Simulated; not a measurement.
**Two states of GdPd3**

```xyz
4
Lattice="3.9468 0.0000 0.0000 -0.1021 -5.8680 0.0000 0.0000 0.0000 18.5003" Properties=species:S:1:pos:R:3 pbc="T T T"
Pd    2.1486   -0.8442    9.8627
Pd    1.9924   -3.5477   10.0003
Pd    0.0276   -2.1167    8.5000
Gd    3.7389   -5.0163    8.5402
```

Level: r2SCAN, dipole correction along c; 500 eV; 5×3×1 (shifted by 0, 0.5, 0 steps) mesh; fermi-dirac occupations (width 0.1 eV); the program, fixed geometry.

State A: Gd4 down (collinear spin). State B: no moments (no spin polarisation).

Problem. Compare the two self-consistent states.

Solution. State A is lower by 2014.0 meV an atom at zero smearing; in free energy at this smearing B lies +1997.3 meV an atom from A.

```csv
state,free energy (meV/atom),largest moment in a small sphere (μB),net moment (μB/cell),gap on mesh (eV),pressure (GPa),largest force (eV/Å)
A,0.0,7.03,7.34,metal,-1.6,1.32
B,1997.3,0.00,0.00,metal,-1.2,1.00
```

Origin: a slab in vacuum, so it need not be a known compound. Caveats: the exchange-correlation potential is rough where the density is thin; the k mesh is coarse if the cell is a metal; stress is the mean over slab and vacuum; f shells without a U or exact exchange are poorly placed; open f shell without moments.

Run times: two timed runs behind this (inputs of 4 atoms) needed 1.9 min of wall time each, on one thread (processor not recorded). The program was a development build.
